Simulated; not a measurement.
Strain and the gap of Li2S (antifluorite)

Antifluorite Li2S, relaxed with r2SCAN. Space group Fm-3m (No. 225), cubic; a = 5.691 Å in the conventional setting, 15.36 Å³ an atom. Around S lie 8 Li at 2.46 Å; around Li lie 4 S at 2.46 Å.

The axes x, y and z are those of this cell:
```
CELL_PARAMETERS angstrom
0.00000 2.84529 2.84529
2.84529 0.00000 2.84529
2.84529 2.84529 0.00000
ATOMIC_POSITIONS crystal
S 0.00000 0.00000 0.00000
Li 0.25000 0.25000 0.25000
Li 0.75000 0.75000 0.75000
```

Unstrained: The PBE gap is indirect, 3.389 eV (Γ to X), below the direct gap of 4.286 eV at Γ. r2SCAN gives an indirect gap of 3.874 eV, from Γ to X; the least direct gap is 4.958 eV at Γ. With HSE06 the valence top lies at Γ and the conduction bottom at X, 4.335 eV higher; the smallest vertical gap, at Γ, is 5.342 eV. Meshes: PBE 8×8×8, r2SCAN 8×8×8, HSE06 6×6×6. Strains are changes of length per length. After each strain the atoms were relaxed again with r2SCAN within the symmetry that the strain leaves, so tilts or polar shifts that break it weren't tested; points keep the names that they have in the unstrained zone. The values are computed, spin-unpolarised, and not measurements.

Changes of the least gap in eV (an overlap counts as a negative gap):

| strain | volume change (%) | space group | PBE | r2SCAN | HSE06 | energy rise, r2SCAN (meV/atom) |
| --- | --- | --- | --- | --- | --- | --- |
| uniaxial +2.22 % along [111] | +2.2 | R-3m | -0.012 | -0.015 | -0.013 | 2.0 |
| epitaxial -2.31 % in the xy plane, free normal strain +1.06 % | -3.6 | I4/mmm | -0.117 | -0.118 | -0.116 | 5.3 |
| uniaxial -0.34 % along z | -0.3 | I4/mmm | -0.019 | -0.020 | -0.019 | 0.0 |

Uniaxial +2.22 % along [111], other directions held. HSE06: the gap goes from 4.335 to 4.322 eV (-0.013 eV); with r2SCAN the top three valence levels at Γ, degenerate before, become 2+1 from the top over 76 meV. Stress change with r2SCAN, compression positive: xx -0.87, yy -0.87, zz -0.87, xy -0.50, xz -0.50, yz -0.50 GPa.

Epitaxial -2.31 % in the xy plane, free normal strain +1.06 %. HSE06: the gap goes from 4.335 to 4.219 eV (-0.116 eV); with r2SCAN the top three valence levels at Γ, degenerate before, become 2+1 from the top over 125 meV. Stress change with r2SCAN, compression positive: xx +2.45, yy +2.45, zz 0.00 GPa.

Uniaxial -0.34 % along z, other directions held. HSE06: the gap goes from 4.335 to 4.316 eV (-0.019 eV); with r2SCAN the top three valence levels at Γ, degenerate before, become 1+2 from the top over 11 meV. Stress change with r2SCAN, compression positive: xx +0.07, yy +0.07, zz +0.30 GPa.

The meshes of the hybrids are coarse, so their gaps aren't converged to the digits shown.

The splittings at Γ are without spin-orbit coupling, which regroups them where it is of like size or larger.

Wall times with 3 atoms in the input: PBE single point (4 runs), 0.53 to 0.82 s each; r2SCAN single point (4 runs), 1.2 to 1.8 s each; HSE06 single point (4 runs), 15 to 42 s each. They ran on 2 to 4 threads of Arm Neoverse V1 (where recorded). Launch command of the longest: `dft run input.yaml --threads 2 --pin off --max-ram 2211MiB --backend cpu --events-out ev --progress --plain --runs-dir out`. Each time covers all that its run computed. Some hosts were shared with other jobs. The program was a development build.
